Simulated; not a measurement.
# An added Zn started as a split pair with a Se atom in zincblende ZnSe, 65 atoms, charge 0

All numbers come from an electronic-structure code (PAW, plane waves, no spin–orbit coupling) at the single k point (¼, ¼, ¼) without its symmetry partners. The atoms were relaxed with PBEsol in a fixed cell; other functionals are single points on those atoms unless said otherwise. The valence top and gap of the host come from its small cell on a dense mesh, with the band extrema sought between the mesh points, lined up by the mean potential, PBEsol gap 1.24 eV, r²SCAN gap 1.94 eV.

Relaxed structure:

```xyz
65
Lattice="11.2667 0.0000 0.0000 0.0000 11.2667 0.0000 0.0000 0.0000 11.2667" Properties=species:S:1:pos:R:3 pbc="T T T"
Zn    0.0108    0.0030   11.2363
Zn    0.2131    0.2001    5.5043
Zn   11.2530    5.6563   11.2256
Zn   11.2562    5.6630    5.6180
Zn    5.6562   11.2515   11.2287
Zn    5.6741   11.2486    5.6148
Zn    5.6065    5.5909   11.2647
Zn    5.5563    5.5502    5.5656
Zn    2.8119    2.8063   11.2486
Zn    2.7786    2.7728    5.5308
Zn    2.7060    8.4654    0.0896
Zn    2.8199    8.4486    5.6002
Zn    8.4714    2.7103    0.0784
Zn    8.4580    2.8128    5.6013
Zn    8.4522    8.4429   11.2312
Zn    8.6815    8.6869    5.5863
Zn    2.8689   11.2611    2.7454
Zn    2.8260   11.2516    8.4407
Zn    2.8114    5.6332    2.8106
Zn    2.8084    5.5790    8.4130
Zn    8.4826   11.2482    2.8085
Zn    8.5308    0.0037    8.3432
Zn    8.4551    5.6656    2.7951
Zn    8.4281    5.4196    8.5804
Zn    0.0011    2.8619    2.7474
Zn   11.2476    2.8227    8.4438
Zn   11.2431    8.4744    2.8207
Zn    0.0217    8.5172    8.3510
Zn    5.6383    2.8031    2.8114
Zn    5.5976    2.8023    8.4158
Zn    5.6746    8.4492    2.7920
Zn    5.3749    8.4210    8.6042
Zn    7.8843    7.9967    7.6131
Se    1.4080    1.4014    1.3848
Se    1.4790    1.4802    7.0803
Se    1.3392    7.0233    1.4465
Se    1.4223    7.0372    7.0134
Se    7.0301    1.3428    1.4370
Se    7.0488    1.4096    7.0135
Se    7.0381    7.0300    1.3548
Se    6.2685    6.2715    7.7491
Se    4.2026    4.1955    1.4190
Se    4.1181    4.1058    6.9641
Se    4.2564    9.8318    1.3633
Se    4.2279    9.8434    7.0194
Se    9.8398    4.2504    1.3645
Se    9.8450    4.2268    7.0201
Se    9.8588    9.8523    1.3637
Se   10.1443   10.1222    6.9327
Se    4.2394    1.3698    4.1971
Se    4.2244    1.3824    9.8492
Se    4.2390    7.0474    4.1903
Se    4.0299    6.9882   10.0066
Se    9.8833    1.4500    4.1597
Se    9.8548    1.3936    9.8462
Se    9.8546    7.0687    4.2105
Se    9.8381    7.0641    9.7495
Se    1.3780    4.2345    4.1962
Se    1.3844    4.2160    9.8520
Se    1.4590    9.8739    4.1571
Se    1.4062    9.8513    9.8470
Se    7.0530    4.2298    4.1922
Se    7.0095    4.0403    9.9894
Se    7.0759    9.8603    4.1939
Se    7.0638    9.8251    9.7465
```

Chemical potentials μ are those of reference phases of the elements at zero temperature by the same functional (the usual solids, diamond for C, grey Sn, and the molecules H2, N2, O2, F2, Cl2, Br2 and S8).

| functional | E(defect) − E(host) − Σ nμ + q·E_VBM (eV) | monopole (eV) | alignment (eV) | formation energy at E_F = VBM (eV) | moment (μB) | wall time, shared host |
| --- | --- | --- | --- | --- | --- | --- |
| PBEsol | 3.40 | 0.00 | 0.00 | 3.40 | 0 (no spin) | 21 s on NVIDIA H100 (relaxation) |
| r²SCAN | 3.87 | 0.00 | 0.00 | 3.87 | 0 (no spin) | 9.8 s on NVIDIA H100 |

r²SCAN one-electron levels near the gap (the ten most localised at most), from the host's valence top:

```
level (eV)  spin  filling  atoms sharing it  element of the atom with most weight
     -0.08  both     2.00              39.5                                spread
     -0.08  both     2.00              40.8                                spread
      1.34  both     2.00               7.5                                    Zn
```

The charge may sit partly in a band of the host, at the cell's one k point and not at the band edge; then the formation energy is too high and the charge correction doesn't apply as it stands.

All elements are taken at their own reference at once; growth conditions shift these energies, within the limits that competing phases set.

One k point and a cell of this size can leave errors of several tenths of an eV in such numbers.
